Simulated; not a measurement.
input.yaml

```yaml
crystal:
  lattice:
    - [14.0, 0.0, 0.0]
    - [0.0, 14.4, 0.0]
    - [0.0, 0.0, 14.8]
  atoms:
    - { symbol: Th, position: [0.5, 0.5, 0.5], spin: 2.0 }
  symmetry: { detect: false, time_reversal: true }
hamiltonian:
  xc: r2scan
  pseudopotentials:
    kind: paw
    paw:
      Th: "pseudopotentials/Th.paw"
basis:
  ecutwfc: 500
  fft_grid_basis: typed
kpoints:
  mp_grid: { grid: [1, 1, 1], shift: [0, 0, 0] }
magnetization:
  spin_polarized: true
scf:
  occupations: { method: fermi_dirac, width: 0.01 }
```

Output

```
Engine: dft, x86_64-unknown-linux-gnu
Pseudopotentials: kind: paw
Pseudopotential: Th, paw, valence charge 12, recommended cutoff 500 eV (meta_gga) 
Functional definition: r2SCAN
  parameter k0 = 0.174
  parameter k1 = 0.065
  parameter a1 = 4.9479
  exchange = r2scan_x(k0 = k0, k1 = k1, a1 = a1)
  correlation = r2scan_c
Crystal: 1 atoms, lattice volume = 2983.680 Å³
Basis set: ecut = 500 eV, 75747 PW (Γ), exchange–correlation on 432×432×432 points (64 copies of the dense FFT grid, shifted against one another)
Bands: 11, of which v1, the nominal top of the filled ones, is band 6 counted from 1 (5 counted from 0)
Symmetry: 1 space group operations
k-points: 1
Non-local potential: Th, projectors of the file, l = 0: 3, l = 1: 2, l = 2: 2, l = 3: 3
PAW form: soft (Blöchl's): semilocal exchange-correlation on the pseudo side does not see the compensation charge
PAW frozen core: Th, regenerated for the run's functional (the file was generated under x = pbe(κ = 0.804, μ = 0.2195149727645171), c = pbe(β = 0.06672455060314922))
PAW one-centre angular grid: Th, 974 points (default); XC on 160 Gauss nodes
Initial density: superposition of atomic densities (neutral atoms: chi_scale 0, normalization atom)
Starting moments: Σ|m| = 2 μB on 1 of 1 site
Initial wavefunctions: pseudopotential atomic-orbital guess
Functional: x = r2scan, c = r2scan; τ floored in thin density (d = 2e-4 eV/Å³)
iter 1 solved again at ethr=4.75e-4 eV; its pass at ethr=3.10e-3 eV (dr2=5.69e-2 eV) is discarded
SCF iter   1: F=—  HF=-13237.505183 eV  |F-HF|=—  |Δ(HF+E_count)|=         —  Δρ=9.79e-4 (↑9.79e-4 ↓2.00e-4)  dr2=5.73e-2  dr2_τ=6.91e-4  dr2_m=5.80e-3  M=2.000 μB ∫|m|=2.000 μB  β_m=1.00  ethr=4.75e-4  ⟨swp⟩=1.0  Hψ=591  notcnv=0
Mixer restart at iter 1: flushing history
automatic band count: the SCF goes on with 15 bands, as 11 were too few: the levels above may hold too much charge
automatic band count: the SCF goes on with 23 bands, as 15 were too few: the levels above may hold too much charge
spin=Collinear: Resta preconditioning applied to the charge; magnetization (m = ρ↑ − ρ↓) channel mixes plain (no charge-response kernel on spin).
SCF iter   2: F=—  HF=-13237.520093 eV  |F-HF|=—  |Δ(HF+E_count)|=   1.49e-2  Δρ=5.29e-4 (↑5.29e-4 ↓2.82e-4)  dr2=2.11e-2  dr2_τ=2.20e-4  dr2_m=1.07e-3  M=2.000 μB ∫|m|=2.001 μB  β_m=1.00  ethr=4.75e-4  ⟨swp⟩=4.5  Hψ=104  notcnv=0  κ⁻¹=1.0e0(r=1)
SCF iter   3: F=—  HF=-13237.711200 eV  |F-HF|=—  |Δ(HF+E_count)|=   1.91e-1  Δρ=3.06e-3 (↑3.06e-3 ↓2.03e-4)  dr2=2.17e-1  dr2_τ=9.35e-4  dr2_m=5.86e-2  M=2.000 μB ∫|m|=2.026 μB  β_m=1.00  ethr=1.76e-4  ⟨swp⟩=4.0  Hψ=106  notcnv=0  κ⁻¹=6.4e-2(r=2)
SCF iter   4: F=—  HF=-13237.547159 eV  |F-HF|=—  |Δ(HF+E_count)|=   1.64e-1  Δρ=1.66e-3 (↑1.66e-3 ↓1.44e-4)  dr2=5.69e-2  dr2_τ=4.83e-4  dr2_m=1.82e-2  M=2.000 μB ∫|m|=2.009 μB  β_m=1.00  ethr=1.76e-4  ⟨swp⟩=2.5  Hψ=91  notcnv=0  κ⁻¹=7.3e-2(r=2)
SCF iter   5: F=—  HF=-13237.592077 eV  |F-HF|=—  |Δ(HF+E_count)|=   4.49e-2  Δρ=2.88e-3 (↑2.88e-3 ↓1.56e-4)  dr2=1.88e-1  dr2_τ=1.11e-3  dr2_m=5.48e-2  M=2.000 μB ∫|m|=2.022 μB  β_m=1.00  ethr=1.76e-4  ⟨swp⟩=2.0  Hψ=56  notcnv=0
Mixer restart at iter 5: flushing history
SCF iter   6: F=—  HF=-13238.067289 eV  |F-HF|=—  |Δ(HF+E_count)|=   4.75e-1  Δρ=1.84e-3 (↑1.84e-3 ↓7.30e-4)  dr2=1.36e-1  dr2_τ=5.30e-4  dr2_m=1.01e-2  M=2.000 μB ∫|m|=2.048 μB  β_m=1.00  ethr=1.76e-4  ⟨swp⟩=4.0  Hψ=152  notcnv=0  κ⁻¹=1.0e0(r=1)
SCF iter   7: F=—  HF=-13238.148331 eV  |F-HF|=—  |Δ(HF+E_count)|=   8.10e-2  Δρ=2.04e-3 (↑2.04e-3 ↓8.34e-4)  dr2=1.78e-1  dr2_τ=3.03e-3  dr2_m=2.14e-2  M=2.000 μB ∫|m|=2.072 μB  β_m=1.00  ethr=1.76e-4  ⟨swp⟩=3.0  Hψ=99  notcnv=0  defer=14  κ⁻¹=2.1e-1(r=2)
SCF iter   8: F=—  HF=-13238.168605 eV  |F-HF|=—  |Δ(HF+E_count)|=   2.03e-2  Δρ=2.07e-3 (↑2.07e-3 ↓8.01e-4)  dr2=1.75e-1  dr2_τ=2.73e-3  dr2_m=2.09e-2  M=2.000 μB ∫|m|=2.072 μB  β_m=1.00  ethr=1.76e-4  ⟨swp⟩=2.5  Hψ=62  notcnv=0  defer=14  κ⁻¹=6.0e-3(r=3)
SCF iter   9: F=—  HF=-13238.223238 eV  |F-HF|=—  |Δ(HF+E_count)|=   5.46e-2  Δρ=1.48e-3 (↑1.48e-3 ↓7.95e-4)  dr2=8.85e-2  dr2_τ=8.74e-4  dr2_m=7.36e-3  M=2.000 μB ∫|m|=2.077 μB  β_m=1.00  ethr=1.76e-4  ⟨swp⟩=3.0  Hψ=79  notcnv=0  defer=14  κ⁻¹=1.7e-3(r=4)
SCF iter  10: F=—  HF=-13238.285122 eV  |F-HF|=—  |Δ(HF+E_count)|=   6.19e-2  Δρ=1.19e-3 (↑1.19e-3 ↓4.54e-4)  dr2=4.84e-2  dr2_τ=7.02e-4  dr2_m=6.53e-3  M=2.000 μB ∫|m|=2.080 μB  β_m=1.00  ethr=1.76e-4  ⟨swp⟩=3.0  Hψ=92  notcnv=0  defer=14  κ⁻¹=1.1e-3(r=5)
SCF iter  11: F=—  HF=-13238.322539 eV  |F-HF|=—  |Δ(HF+E_count)|=   3.74e-2  Δρ=8.17e-4 (↑8.17e-4 ↓3.75e-4)  dr2=2.93e-2  dr2_τ=5.72e-4  dr2_m=4.33e-3  M=2.000 μB ∫|m|=2.110 μB  β_m=1.00  ethr=1.76e-4  ⟨swp⟩=3.0  Hψ=93  notcnv=0  defer=14  κ⁻¹=8.7e-4(r=6)
SCF iter  12: F=—  HF=-13238.348433 eV  |F-HF|=—  |Δ(HF+E_count)|=   2.59e-2  Δρ=5.81e-4 (↑5.81e-4 ↓3.05e-4)  dr2=1.37e-2  dr2_τ=1.97e-4  dr2_m=1.99e-3  M=2.000 μB ∫|m|=2.160 μB  β_m=1.00  ethr=1.76e-4  ⟨swp⟩=3.0  Hψ=82  notcnv=0  defer=14  κ⁻¹=8.6e-4(r=7)
SCF iter  13: F=—  HF=-13238.370816 eV  |F-HF|=—  |Δ(HF+E_count)|=   2.24e-2  Δρ=5.48e-4 (↑5.48e-4 ↓2.69e-4)  dr2=9.19e-3  dr2_τ=6.55e-5  dr2_m=1.76e-3  M=2.000 μB ∫|m|=2.230 μB  β_m=1.00  ethr=1.15e-4  ⟨swp⟩=3.5  Hψ=84  notcnv=0  defer=14  κ⁻¹=9.1e-3(r=7)
SCF iter  14: F=—  HF=-13238.411930 eV  |F-HF|=—  |Δ(HF+E_count)|=   4.11e-2  Δρ=7.43e-4 (↑7.43e-4 ↓4.80e-4)  dr2=2.16e-2  dr2_τ=7.64e-4  dr2_m=5.02e-3  M=2.000 μB ∫|m|=2.422 μB  β_m=1.00  ethr=7.66e-5  ⟨swp⟩=4.0  Hψ=111  notcnv=0  defer=14
Mixer restart at iter 14: flushing history
SCF iter  15: F=—  HF=-13238.444363 eV  |F-HF|=—  |Δ(HF+E_count)|=   3.24e-2  Δρ=5.72e-4 (↑5.72e-4 ↓4.05e-4)  dr2=1.99e-2  dr2_τ=7.66e-5  dr2_m=1.80e-3  M=2.000 μB ∫|m|=2.512 μB  β_m=1.00  ethr=7.66e-5  ⟨swp⟩=3.5  Hψ=98  notcnv=0  defer=14  κ⁻¹=1.0e0(r=1)
SCF iter  16: F=—  HF=-13238.464292 eV  |F-HF|=—  |Δ(HF+E_count)|=   1.99e-2  Δρ=5.24e-4 (↑5.24e-4 ↓3.99e-4)  dr2=1.81e-2  dr2_τ=6.58e-5  dr2_m=1.42e-3  M=2.000 μB ∫|m|=2.590 μB  β_m=1.00  ethr=7.66e-5  ⟨swp⟩=3.0  Hψ=83  notcnv=0  defer=14  κ⁻¹=1.5e-1(r=2)
SCF iter  17: F=—  HF=-13238.486939 eV  |F-HF|=—  |Δ(HF+E_count)|=   2.26e-2  Δρ=5.16e-4 (↑5.16e-4 ↓3.86e-4)  dr2=1.55e-2  dr2_τ=7.42e-5  dr2_m=1.40e-3  M=2.000 μB ∫|m|=2.671 μB  β_m=1.00  ethr=7.66e-5  ⟨swp⟩=3.0  Hψ=95  notcnv=0  defer=14  κ⁻¹=3.6e-2(r=3)
SCF iter  18: F=—  HF=-13238.504079 eV  |F-HF|=—  |Δ(HF+E_count)|=   1.71e-2  Δρ=5.40e-4 (↑5.40e-4 ↓3.82e-4)  dr2=1.49e-2  dr2_τ=8.08e-5  dr2_m=1.59e-3  M=2.000 μB ∫|m|=2.720 μB  β_m=1.00  ethr=7.66e-5  ⟨swp⟩=3.0  Hψ=84  notcnv=0  defer=14  κ⁻¹=1.6e-2(r=4)
SCF iter  19: F=—  HF=-13238.510325 eV  |F-HF|=—  |Δ(HF+E_count)|=   6.25e-3  Δρ=5.59e-4 (↑5.59e-4 ↓3.85e-4)  dr2=1.53e-2  dr2_τ=8.59e-5  dr2_m=1.73e-3  M=2.000 μB ∫|m|=2.733 μB  β_m=1.00  ethr=7.66e-5  ⟨swp⟩=2.0  Hψ=62  notcnv=0  defer=14  κ⁻¹=3.5e-2(r=4)
SCF iter  20: F=—  HF=-13238.531675 eV  |F-HF|=—  |Δ(HF+E_count)|=   2.13e-2  Δρ=6.31e-4 (↑6.31e-4 ↓4.15e-4)  dr2=1.82e-2  dr2_τ=1.71e-4  dr2_m=2.26e-3  M=2.000 μB ∫|m|=2.781 μB  β_m=1.00  ethr=7.66e-5  ⟨swp⟩=4.0  Hψ=99  notcnv=0  defer=14
Mixer restart at iter 20: flushing history
SCF iter  21: F=—  HF=-13238.557368 eV  |F-HF|=—  |Δ(HF+E_count)|=   2.57e-2  Δρ=6.97e-4 (↑6.97e-4 ↓3.89e-4)  dr2=2.26e-2  dr2_τ=1.24e-4  dr2_m=2.10e-3  M=2.000 μB ∫|m|=2.855 μB  β_m=1.00  ethr=7.66e-5  ⟨swp⟩=3.5  Hψ=93  notcnv=0  defer=14  κ⁻¹=1.0e0(r=1)
SCF iter  22: F=—  HF=-13238.553888 eV  |F-HF|=—  |Δ(HF+E_count)|=   3.48e-3  Δρ=6.97e-4 (↑6.97e-4 ↓3.92e-4)  dr2=2.24e-2  dr2_τ=1.30e-4  dr2_m=2.19e-3  M=2.000 μB ∫|m|=2.845 μB  β_m=1.00  ethr=7.66e-5  ⟨swp⟩=1.0  Hψ=46  notcnv=0  defer=14  κ⁻¹=6.4e-3(r=2)
SCF iter  23: F=-13238.582092 eV  HF=-13238.569005 eV  |F-HF|=1.31e-2  |Δ(HF+E_count)|=   1.51e-2  Δρ=6.73e-4 (↑6.73e-4 ↓3.69e-4)  dr2=2.01e-2  dr2_τ=1.08e-4  dr2_m=1.92e-3  M=2.000 μB ∫|m|=2.879 μB  β_m=1.00  ethr=7.66e-5  ⟨swp⟩=3.0  Hψ=80  notcnv=0  defer=14  κ⁻¹=1.0e-3(r=3)
SCF iter  24: F=-13238.598313 eV  HF=-13238.589768 eV  |F-HF|=8.54e-3  |Δ(HF+E_count)|=   2.08e-2  Δρ=5.53e-4 (↑5.53e-4 ↓3.37e-4)  dr2=1.48e-2  dr2_τ=1.01e-4  dr2_m=1.22e-3  M=2.000 μB ∫|m|=2.926 μB  β_m=1.00  ethr=7.66e-5  ⟨swp⟩=3.0  Hψ=95  notcnv=0  defer=14  κ⁻¹=7.8e-4(r=4)
SCF iter  25: F=-13238.609765 eV  HF=-13238.606672 eV  |F-HF|=3.09e-3  |Δ(HF+E_count)|=   1.69e-2  Δρ=2.55e-4 (↑2.55e-4 ↓2.26e-4)  dr2=4.90e-3  dr2_τ=2.99e-5  dr2_m=3.14e-4  M=2.000 μB ∫|m|=2.982 μB  β_m=1.00  ethr=7.66e-5  ⟨swp⟩=3.5  Hψ=103  notcnv=0  defer=14  κ⁻¹=2.2e-4(r=5)
SCF iter  26: F=-13238.611764 eV  HF=-13238.610247 eV  |F-HF|=1.52e-3  |Δ(HF+E_count)|=   3.57e-3  Δρ=1.60e-4 (↑1.60e-4 ↓1.25e-4)  dr2=1.54e-3  dr2_τ=8.72e-6  dr2_m=4.30e-5  M=2.000 μB ∫|m|=3.002 μB  β_m=1.00  ethr=4.09e-5  ⟨swp⟩=4.0  Hψ=99  notcnv=0  defer=14  κ⁻¹=2.2e-4(r=6)
SCF iter  27: F=-13238.612327 eV  HF=-13238.611664 eV  |F-HF|=6.63e-4  |Δ(HF+E_count)|=   1.42e-3  Δρ=8.39e-5 (↑8.39e-5 ↓7.47e-5)  dr2=5.25e-4  dr2_τ=3.61e-6  dr2_m=9.51e-6  M=2.000 μB ∫|m|=3.008 μB  β_m=1.00  ethr=1.29e-5  ⟨swp⟩=4.0  Hψ=91  notcnv=0  defer=14  κ⁻¹=2.1e-4(r=7)
```

The calculation hadn't finished when its time ran out.

Cost: the run behind this was stopped at its time limit after 16 min of wall time on 2 threads (processor not recorded). The program was a development build.
